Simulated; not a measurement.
**Two states of MnN**

```yaml
crystal:
  lattice:
    - [4.18981, 2.09490, 2.09490]
    - [2.09490, 4.18981, 2.09490]
    - [2.09490, 2.09490, 4.18981]
  atoms:
    - { symbol: Mn, position: [0.00000, 0.00000, 0.00000] }
    - { symbol: Mn, position: [0.50000, 0.50000, 0.50000] }
    - { symbol: N, position: [0.25000, 0.25000, 0.25000] }
    - { symbol: N, position: [0.75000, 0.75000, 0.75000] }
```

Single point with r2SCAN. Cutoff 500 eV, PAW datasets, 7×7×7 Γ-centred k mesh, fermi-dirac filling (width 0.1 eV).

State A: Mn1 up, Mn2 up (collinear spin). State B: Mn1 up, Mn2 down (collinear spin).

Problem. Which state is lower, and how do they differ?

Solution. State A is lower by 148.8 meV an atom at zero smearing; in free energy at this smearing B lies +142.1 meV an atom from A.

```
state  free energy (meV/atom)  largest moment in a small sphere (μB)  net moment (μB/cell)  gap on mesh (eV)  pressure (GPa)  largest force (eV/Å)
    A                     0.0                                   3.31                  7.37             metal             0.6                  0.00
    B                   142.1                                   3.12                  0.00             metal            -2.3                  0.00
```

Origin: a known structure type with other elements, at an estimated volume, so it need not be a known compound. Caveats: semilocal functionals often miss the gap of such magnets; the k mesh is coarse if the cell is a metal.

Of two timed runs behind this (inputs of 4 atoms), the shorter took 61 s of wall time and the longer 69 s, on one thread (processor not recorded). The program was a development build.
